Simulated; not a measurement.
The cell is CuLaS2 as one 8-atom ordering (I4_1/amd) on the rocksalt lattice (no longer in that coordination); cell and atoms were relaxed with r2SCAN. Space group I4_1/amd (No. 141), tetragonal; a = 5.838 Å, c = 10.270 Å in the conventional setting, 21.88 Å³ an atom. Around Cu lie 2 S at 2.32 Å; around S lie 1 Cu at 2.32 Å and 3 La at 2.81–2.93 Å; around La lie 6 S at 2.81–2.93 Å.

```cif
data_structure
_symmetry_space_group_name_H-M 'P 1'
_symmetry_Int_Tables_number 1
_cell_length_a 6.5889
_cell_length_b 6.5889
_cell_length_c 6.5889
_cell_angle_alpha 127.402
_cell_angle_beta 127.402
_cell_angle_gamma 77.596
_cell_volume 175.04
loop_
_atom_site_label
_atom_site_type_symbol
_atom_site_fract_x
_atom_site_fract_y
_atom_site_fract_z
_atom_site_occupancy
Cu1 Cu 0.75000 0.25000 0.50000 1
S1 S 0.52372 0.02372 0.50000 1
Cu2 Cu 0.00000 0.00000 0.00000 1
S2 S 0.77372 0.77372 0.00000 1
La1 La 0.25000 0.75000 0.50000 1
S3 S 0.97628 0.47628 0.50000 1
La2 La 0.50000 0.50000 0.00000 1
S4 S 0.22628 0.22628 0.00000 1
```

The questions ask for values computed with an electronic-structure code on this geometry. Values at 0 K without nuclear motion; no magnetic order is allowed, and the phase may be a hypothetical one.

Question: What gap does r2SCAN give, and where are the band edges?

Answer: The r2SCAN gap is indirect, 0.73 eV (k = (-0.021, -0.464, 0.021) to M), below the direct gap of 1.09 eV at k = (-0.021, -0.464, 0.021).

Question: What does PBE+SOC give for the gap (6×6×6 mesh)?

Answer: With PBE+SOC the valence top lies at k = (-0.021, -0.464, 0.021) and the conduction bottom at M, 0.57 eV higher; the smallest vertical gap, at k = (-0.021, -0.464, 0.021), is 0.91 eV. The gap differs by -0.16 eV from r2SCAN's.

Question: What does HSE06 give for the gap (4×4×4 mesh)?

Answer: HSE06 gives an indirect gap of 1.35 eV, from k = (-0.021, -0.464, 0.021) to M; the least direct gap is 1.84 eV at k = (-0.021, -0.464, 0.021). The gap differs by +0.62 eV from r2SCAN's.

Question: What does PBE0 give for the gap (4×4×4 mesh)?

Answer: With PBE0 the valence top lies at k = (-0.021, -0.464, 0.021) and the conduction bottom at M, 2.05 eV higher; the smallest vertical gap, at k = (-0.021, -0.464, 0.021), is 2.54 eV. The gap differs by +1.32 eV from r2SCAN's.

Question: What do these levels agree on?

Answer: All these functionals give a gap of the same kind, indirect.

Only the levels marked +SOC include spin-orbit coupling.

Where an edge lies off the special points, it is a point of the mesh or the k point where a search put PBE's edge or least direct gap, reused for the other functionals, whose own edges may lie a little apart.

Coordinates of k points refer to the reciprocal vectors of the primitive cell of the runs.

The meshes of the hybrids are coarse, so their gaps aren't converged to the digits shown.

PBE's own run along the path (0.58 eV) came before the search for the edges and missed one, so it isn't listed.

Time and hardware: 7 timed runs behind this (inputs of 8 atoms) took 13 s to 3.3 min of wall time each (median 54 s), on 2 threads of AMD EPYC 7R13 (Zen 3), plus one NVIDIA H100 GPU for 3 of the runs. Among them: PBE band structure, 13 s on 2 threads; r2SCAN single point, 16 s on 2 threads; r2SCAN relaxation, 54 s on 2 threads; PBE relaxation, 66 s on 2 threads; HSE06 single point, 2.9 min on one NVIDIA H100 GPU, with 2 threads; PBE0 single point, 3.3 min on one NVIDIA H100 GPU, with 2 threads. The times give a sense of scale, and aren't a controlled comparison. The hosts were shared with other jobs. The program was a development build.
